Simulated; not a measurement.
## How far is this Cd₂Hg₃Se₅ from the hull?

Computed with DFT PBE, scalar-relativistic, plane waves, PAW. All cells share a 420 eV cutoff and Γ-centred k meshes spaced at most about 0.3 Å⁻¹ (about 0.25 or finer for metals, 2π included). No spin polarisation.

The zero of energy is the elements' standard structures at the same level; no fitted shifts are applied. The references include crystalline Hg.

Temperature and zero-point effects are left out. The k mesh leaves some 4 meV/atom of noise in the energy of each metallic cell. These runs have no spin–orbit coupling, which can matter for Hg. The reference form of Se is held partly by dispersion forces, which this level lacks.

The competitors are the elements and 9 reference phases of this chemical system (from databases or known types, among them Cd2Hg, Cd3Hg, CdHg, CdHg2, CdHg3, CdHgSe2, CdSe, CdSe2), relaxed at the same level; other known phases may be missing.

The candidate was reached from: Cd and Hg ordered on zinc blende sites.

Space group R3m:H (No. 160). a = 4.410 Å, b = 4.410 Å, c = 53.955 Å, α = 90.00°, β = 90.00°, γ = 120.00°
```json
{"atom": "Cd", "site": "3a", "symmetry": "3m", "x": "0.0000", "y": "0.0000", "z": "0.0003"}
{"atom": "Cd", "site": "3a", "symmetry": "3m", "x": "0.3333", "y": "0.6667", "z": "0.0662"}
{"atom": "Hg", "site": "3a", "symmetry": "3m", "x": "0.6667", "y": "0.3333", "z": "0.1329"}
{"atom": "Hg", "site": "3a", "symmetry": "3m", "x": "0.0000", "y": "0.0000", "z": "0.2000"}
{"atom": "Hg", "site": "3a", "symmetry": "3m", "x": "0.3333", "y": "0.6667", "z": "0.2672"}
{"atom": "Se", "site": "3a", "symmetry": "3m", "x": "0.0000", "y": "0.0000", "z": "0.0501"}
{"atom": "Se", "site": "3a", "symmetry": "3m", "x": "0.3333", "y": "0.6667", "z": "0.1160"}
{"atom": "Se", "site": "3a", "symmetry": "3m", "x": "0.6667", "y": "0.3333", "z": "0.1830"}
{"atom": "Se", "site": "3a", "symmetry": "3m", "x": "0.0000", "y": "0.0000", "z": "0.2502"}
{"atom": "Se", "site": "3a", "symmetry": "3m", "x": "0.3333", "y": "0.6667", "z": "0.3175"}
```

Question: Is it stable, and against what?

Answer: Too close to call. Its formation energy is -0.383 eV/atom. The lowest competing mixture at this composition is this:

```
phase      space group             source  share of atoms  ΔE_f (eV/atom)
 CdSe  F-43m (No. 216)  Materials Project          0.4000          -0.633
 HgSe  F-43m (No. 216)                COD          0.6000          -0.219
```

The mixture lies at -0.385 eV/atom, and the candidate lies level with it within the noise. The candidate matches no cell in the subsets of the Crystallography Open Database and the Materials Project at hand.
